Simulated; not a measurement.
Computed with an electronic-structure code, DFT PBE, scalar-relativistic, plane waves, PAW. All cells share a 420 eV cutoff and Γ-centred k meshes spaced about 0.3 Å⁻¹ or finer (0.25 for metals, 2π included). No spin polarisation.

Temperature and zero-point effects are left out.

Two forms of CdTe3 were relaxed alike.

A.

Space group P-42_1m (No. 113). a = 7.997 Å, b = 7.997 Å, c = 4.477 Å, α = 90.00°, β = 90.00°, γ = 90.00°
| atom | site | symmetry | x | y | z |
| --- | --- | --- | --- | --- | --- |
| Cd | 2a | -4.. | 0.0000 | 0.0000 | 0.0000 |
| Te | 2c | 2.mm | 0.5000 | 0.0000 | 0.7418 |
| Te | 4e | ..m | 0.3033 | 0.1967 | 0.1406 |

B.

Space group P4/nmm:1 (No. 129). a = 4.457 Å, b = 4.457 Å, c = 15.698 Å, α = 90.00°, β = 90.00°, γ = 90.00°
```json
{"atom": "Cd", "site": "2a", "symmetry": "-4m2", "x": "0.5000", "y": "0.5000", "z": "0.0000"}
{"atom": "Te", "site": "2c", "symmetry": "4mm", "x": "0.5000", "y": "0.0000", "z": "0.8814"}
{"atom": "Te", "site": "4f", "symmetry": "2mm.", "x": "0.0000", "y": "0.0000", "z": "0.6041"}
```

Task: Which is lower in energy, and by how much?

Result: B is lower, by 7 meV/atom. A has space group P-42_1m (No. 113), 35.8 Å³/atom and no gap on its mesh; B has space group P4/nmm (No. 129), 39.0 Å³/atom and no gap. A holds Te–Te units of three or more atoms (shortest 2.85 Å); in B the shortest Te–Te distance is 3.15 Å, near bonding range too. In A, around Cd lie 4 Te at 2.96 Å; Te on a site of symmetry 2mm has 2 Te at 2.85 Å and 4 Te at 3.47–3.49 Å; Te on a site of symmetry m has 1 Te at 2.85 Å, 2 Cd at 2.96 Å and 2 Te at 3.47–3.49 Å. In B, around Cd lie 4 Te at 2.90 Å and 4 Cd at 3.15 Å; Te on a site of symmetry 4mm has 4 Cd at 2.90 Å; Te on a site of symmetry 2mm has 5 Te at 3.15–3.27 Å. Both come from trial cells of a structure search, whose lowest cell (Im-3m, 30.7 Å³/atom) lies 53 meV/atom below the lower of the two.

The k mesh leaves some 4 meV/atom of noise in the energy of each metallic cell. No dispersion correction is applied, so the spacing and binding between layers, chains or molecules are poorly described (P4/nmm), and this can change margins and order among such cells. Spin–orbit coupling, which can matter for Te, is left out. Cells relaxed within their symmetry can be saddle points. Some candidate types were left out of the draw beforehand, so a known form may be missing.

Run times: 3 of the runs behind this (PBE cell relaxation; inputs of 4 to 8 atoms) needed 11 s to 2.8 min of wall time each, on one thread of Intel Xeon 6975P-C (Granite Rapids). Launch command: `dft run input.yaml --threads 1 --pin off --max-ram 2560MiB --backend cpu --events-out ev --progress --plain --runs-dir out`. The hosts were shared with other jobs. The program was a development build.
